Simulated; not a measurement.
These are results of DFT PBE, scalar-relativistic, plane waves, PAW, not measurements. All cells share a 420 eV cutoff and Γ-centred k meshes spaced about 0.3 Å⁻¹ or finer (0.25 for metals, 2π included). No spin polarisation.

Temperature and zero-point effects are left out.

Two forms of LaBe2 were relaxed alike.

A.

```yaml
crystal:
  lattice:
    - [-2.06009, 2.06009, 6.83927]
    - [2.06009, -2.06009, 6.83927]
    - [2.06009, 2.06009, -6.83927]
  atoms:
    - { symbol: La, position: [0.75000, 0.25000, 0.50000] }
    - { symbol: La, position: [0.00000, 0.00000, 0.00000] }
    - { symbol: Be, position: [0.16449, 0.66449, 0.50000] }
    - { symbol: Be, position: [0.58551, 0.58551, 0.00000] }
    - { symbol: Be, position: [0.33551, 0.83551, 0.50000] }
    - { symbol: Be, position: [0.41449, 0.41449, 0.00000] }
```

B.

```yaml
crystal:
  lattice:
    - [-2.21706, 3.63865, 3.23402]
    - [2.21706, -3.63865, 3.23402]
    - [2.21706, 3.63865, -3.23402]
  atoms:
    - { symbol: La, position: [0.32176, 0.07176, 0.25000] }
    - { symbol: La, position: [0.67824, 0.92824, 0.75000] }
    - { symbol: Be, position: [0.73881, 0.65395, 0.08485] }
    - { symbol: Be, position: [0.26119, 0.34605, 0.91514] }
    - { symbol: Be, position: [0.06910, 0.65395, 0.41514] }
    - { symbol: Be, position: [0.93090, 0.34605, 0.58486] }
```

Task: Which form is favoured at zero pressure, and by what margin per atom?

Result: B is lower, by 77 meV/atom. A has the ThSi2 type, space group I4_1/amd (No. 141), 19.4 Å³/atom and no gap on its mesh; B has space group Imma (No. 74), 17.4 Å³/atom and no gap. Counting all near atoms (those within 1.25 times the shortest distance at each site; a plus sign parts nearer from farther groups), A has La 12, Be 3 and B has La 14, Be 4+2. The denser one is the lower, and pressure would at first widen the difference. Even the lower one lies +0.15 eV/atom against the reference forms of the elements (uncorrected), so neither is stable at this level. In A, La has 12 Be at 3.05–3.14 Å and 8 La at 3.99–4.12 Å; around Be lie 3 Be at 2.33–2.34 Å and 6 La at 3.05–3.14 Å. In B, La is surrounded by 8 Be at 2.91–3.01 Å, 2 La at 3.20 Å, 4 Be at 3.34 Å, 2 La at 3.76 Å, 2 Be at 3.95 Å and 2 La at 4.43 Å; around Be lie 4 Be at 2.34–2.54 Å, 4 La at 2.91–3.01 Å and 2 La at 3.34 Å. Both come from trial cells of a structure search, whose lowest cell (P3m1, 20.3 Å³/atom) lies 86 meV/atom below the lower of the two.

With atoms moved at random, B came back. A had no clear such test and can be a saddle point. Some candidate types were left out of the draw beforehand, so a known form may be missing.

Cost: 3 of the runs behind this (PBE cell relaxation; inputs of 6 atoms) needed 97 s to 3.2 min of wall time each, on one thread of Intel Xeon at 2.7 GHz. Launch command: `dft run input.yaml --threads 1 --pin off --max-ram 2560MiB --backend cpu --events-out ev --progress --plain --runs-dir out`. The hosts were shared with other jobs. The program was a development build.
